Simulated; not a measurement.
Is this MgZnO₂ stable against decomposition?

These are results of DFT PBE, scalar-relativistic, plane waves, PAW, not measurements. All cells share a 420 eV cutoff and Γ-centred k meshes spaced at most about 0.3 Å⁻¹ (2π included). No spin polarisation.

Energies over the elements count from the elements' standard structures at the same level (O₂ as a molecule), with no fitted energy shifts.

These are static total energies at zero pressure.

The competitors are the elements and 18 reference phases of this chemical system (from databases or known types, among them Mg15Zn, Mg2Zn, Mg2Zn11, Mg2ZnO3, Mg3Zn, Mg3ZnO4, Mg5Zn, MgO), relaxed at the same level; some compounds that the Crystallography Open Database lists (Mg21Zn25, Mg4Zn7) aren't among them, so the margin is a lower bound.

The candidate was reached from: Mg and Zn ordered on rock salt sites.

```
Mg Zn O
1.0
     3.03970    0.00000    0.00000
     0.00000    3.03970    0.00000
     0.00000    0.00000    4.28769
Mg Zn O
1 1 2
Cartesian
  1.5199 1.5199 2.1438
  0.0000 0.0000 0.0000
  0.0000 0.0000 2.1438
  1.5199 1.5199 0.0000
```

Question: Where does it stand against these competitors?

Answer: Not stable. Its formation energy is -1.984 eV/atom. The lowest competing mixture at this composition is this:

```json
{"phase": "MgO", "space group": "Fm-3m (No. 225)", "source": "Materials Project", "share of atoms": "0.5000", "ΔE_f (eV/atom)": "-2.685"}
{"phase": "ZnO", "space group": "P6_3mc (No. 186)", "source": "Materials Project", "share of atoms": "0.5000", "ΔE_f (eV/atom)": "-1.424"}
```

The mixture lies at -2.054 eV/atom, and the candidate lies at least 70 meV/atom above it. The candidate matches no cell in the subsets of the Crystallography Open Database and the Materials Project at hand. Whether it is a true minimum wasn't tested by phonons.
